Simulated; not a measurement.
All numbers below come from DFT PBE, scalar-relativistic, plane waves, PAW. All cells share a 420 eV cutoff and Γ-centred k meshes spaced at most about 0.3 Å⁻¹ (about 0.25 or finer for metals, 2π included). No spin polarisation in the final relaxations.

Temperature and zero-point effects are left out.

Two relaxed structures of ZnCd5Te6:

A.

```xyz
12
Lattice="4.6259 0.0000 0.0000 -2.3130 4.0062 0.0000 0.0000 0.0000 22.7301" Properties=species:S:1:pos:R:3 pbc="T T T"
Zn    0.0000    2.6708    7.5685
Cd    0.0000    0.0000    0.0741
Cd    0.0000    2.6708   18.9498
Cd    2.3130    1.3354   15.0952
Cd    0.0000    0.0000   11.2407
Cd    2.3130    1.3354    3.9326
Te    0.0000    2.6708   21.8079
Te    2.3130    1.3354   17.9533
Te    0.0000    0.0000   14.0987
Te    0.0000    2.6708   10.2479
Te    2.3130    1.3354    6.7972
Te    0.0000    0.0000    2.9322
```

B.

```xyz
12
Lattice="4.2648 0.0000 0.0000 0.0000 6.1023 0.0000 0.0000 0.0000 12.8986" Properties=species:S:1:pos:R:3 pbc="T T T"
Zn    0.0000    0.0000    6.4493
Cd    0.0000    0.0000   10.6927
Cd    2.1324    3.0512    0.0000
Cd    0.0000    0.0000    2.2059
Cd    2.1324    3.0512    4.3240
Cd    2.1324    3.0512    8.5746
Te    0.0000    3.0512   10.7274
Te    2.1324    0.0000    0.0000
Te    0.0000    3.0512    2.1713
Te    2.1324    0.0000    4.4522
Te    0.0000    3.0512    6.4493
Te    2.1324    0.0000    8.4464
```

Question: Which is lower in energy, and by how much?

Answer: A is lower, by 199 meV/atom. A has Zn and Cd ordered on zinc blende sites, space group P3m1 (No. 156), 35.1 Å³/atom and a gap of 0.57 eV on its mesh; B has Zn and Cd ordered on rock salt sites, space group Pmmm (No. 47), 28.0 Å³/atom and no gap. Counting Te atoms around Cd and Zn (those within 1.25 times the shortest such distance or 1.15 times the sum of covalent radii), A has Zn 4, Cd 4 and B has Zn 6, Cd 6. The lower one is the more open, so pressure narrows the difference. In A, Zn has 4 Te at 2.68–2.78 Å; Cd on its first site is surrounded by 4 Te at 2.85–2.86 Å; Te on its first site has 4 Cd at 2.85–2.86 Å; 9 more sites not described. In B, Zn is surrounded by 6 Te at 2.92–3.05 Å; Cd on a site of symmetry mm2 is surrounded by 6 Te at 3.05–3.10 Å; Te on a site of symmetry mm2 is surrounded by 6 Cd at 3.03–3.05 Å; 5 more sites not described. Both come from invented guesses.

These runs have no spin–orbit coupling, which can matter for Te. Kohn–Sham gaps at this level usually fall short of measured ones. The missing spin–orbit coupling can work the other way here. Cells relaxed within their symmetry can be saddle points.

The preference for A by 199 meV/atom follows the usual bonding of the II–VI tellurides. With a modest electronegativity difference and eight valence electrons per cation–anion pair, four directional sp³ bonds fill the bonding states and leave a gap. The rock salt arrangement packs the atoms more densely, but with six longer, weaker bonds around each cation. Its closed gap suggests that broadened Te p and cation s bands overlap.

Within A, the smaller Zn has to fit a layer whose width is set mainly by Cd. All four of its bonds are shorter than the Cd–Te bonds of 2.85–2.86 Å, but the one along the stacking axis shortens most, to 2.68 Å, while the three others reach only 2.78 Å. This misfit is probably a small cost beside the difference between the two frameworks. The comparison supports tetrahedral over octahedral coordination for these two ordered cells, but doesn't show whether A is stable against separation into ZnTe and CdTe.

Cost: of two of the runs behind this (PBE cell relaxation; inputs of 12 atoms), the shorter took 7.4 min of wall time and the longer 7.7 min, on one thread of Intel Xeon 6975P-C (Granite Rapids). Launch command: `dft run input.yaml --threads 1 --pin off --max-ram 2560MiB --backend cpu --events-out ev --progress --plain --runs-dir out`. The hosts were shared, so the times are rough. The program was a development build.
